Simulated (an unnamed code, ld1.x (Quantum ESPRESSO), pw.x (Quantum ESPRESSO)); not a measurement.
## From atom to crystal: TM potential for beryllium

ld1.x (Quantum ESPRESSO) 7.5 input, shortened:

```
&input
   title='Be', zed=4., rel=1, dft='PW', iswitch=3,
   config='[He] 2s2 2p0 3d-2'
 /
 &inputp
   pseudotype=2, tm=.true., lloc=-1, rcloc=1.50,
   nlcc=.false.
 /
3
2S  1  0   2.00   0.00  2.00  2.00  0.0
2P  2  1   0.00   0.00  3.15  3.15  0.0
3D  3  2  -2.00   0.45  3.15  3.15  0.0
 &test
   configts(1)='2s2 2p0'
 /
```

Atomic tests: cutoffs needed: 10 Ry and 25 Ry (the cutoffs (Ry, on a coarse ladder) from which the occupation-weighted sum of valence levels, in a spherical-Bessel basis at the reference potential, stays within 10 and 1 mRy of its value at 400 Ry); ghost test: no extra level below or beside the all-electron valence levels (s, p, d, f tested) (spherical-Bessel basis up to 400 Ry, 20 bohr box); largest excitation error: -38 meV (all-electron minus pseudo) for 2s0 2p1, out of 5 test configurations.

Crystal test: sc Be in pw.x 7.5, no spin, 15³ k-points, Fermi–Dirac smearing 0.01 Ry, cutoffs 35/140 Ry. The lattice is a test structure that the element need not adopt, and mesh and smearing are coarse.

pw.x input:

```
&control
  calculation='scf', prefix='x', pseudo_dir='./', outdir='./tmp', tstress=.true., disk_io='none'
/
&system
  ibrav=0, nat=1, ntyp=1, ecutwfc=35, ecutrho=140, nbnd=8,
  occupations='smearing', smearing='fd', degauss=0.01
/
&electrons
  conv_thr=1e-09, mixing_beta=0.4, electron_maxstep=70
/
ATOMIC_SPECIES
Be 1.0 Be.UPF
CELL_PARAMETERS angstrom
  2.13369677 0.00000000 0.00000000
  0.00000000 2.13369677 0.00000000
  0.00000000 0.00000000 2.13369677
ATOMIC_POSITIONS crystal
Be 0.0000 0.0000 0.0000
K_POINTS automatic
15 15 15 0 0 0
```

```bash
pw.x < Be.scf.in > Be.scf.out
```

Q: How does the run end?

A: It converges; the pressure is -4.81 GPa against 0.73 GPa from all-electron LAPW. The largest radius (3.15 bohr) exceeds half the bond length (2.02 bohr), so the spheres overlap, which is one possible source of error among others. This is a poor potential for the solid. The log shows:

```
Message from routine setup:
     using ibrav=0 with symmetry is DISCOURAGED, use correct ibrav instead
     lattice parameter (alat)  =       4.0321  a.u.
     unit-cell volume          =      65.5533 (a.u.)^3
     number of electrons       =         2.00
     number of Kohn-Sham states=            8
     kinetic-energy cutoff     =      35.0000  Ry
     charge density cutoff     =     140.0000  Ry
     scf convergence threshold =      1.0E-09
     Exchange-correlation= PW
     number of k points=   120  Fermi-Dirac smearing, width (Ry)=  0.0100
     iteration #  1     ecut=    35.00 Ry     beta= 0.40
     total energy              =      -2.22599126 Ry
     estimated scf accuracy    <       0.00040126 Ry
     iteration #  2     ecut=    35.00 Ry     beta= 0.40
     total energy              =      -2.22617529 Ry
     estimated scf accuracy    <       0.00014895 Ry
     iteration #  3     ecut=    35.00 Ry     beta= 0.40
     total energy              =      -2.22617988 Ry
     estimated scf accuracy    <          3.8E-09 Ry
     iteration #  4     ecut=    35.00 Ry     beta= 0.40
     the Fermi energy is     5.7998 ev
!    total energy              =      -2.22617992 Ry
     estimated scf accuracy    <          4.4E-10 Ry
     smearing contrib. (-TS)   =      -0.00177540 Ry
     The total energy is F=E-TS. E is the sum of the following terms:
     one-electron contribution =       1.69476688 Ry
     hartree contribution      =       0.00551582 Ry
     xc contribution           =      -1.10997951 Ry
     ewald contribution        =      -2.81470772 Ry
     convergence has been achieved in   4 iterations
          total   stress  (Ry/bohr**3)                   (kbar)     P=      -48.11
     Message from routine punch:
     Nothing written, as per user request (disk_io='none')
```

Run time: one of the runs behind this took 0.84 s on one thread of Arm Neoverse N1. The machine was shared with other jobs.
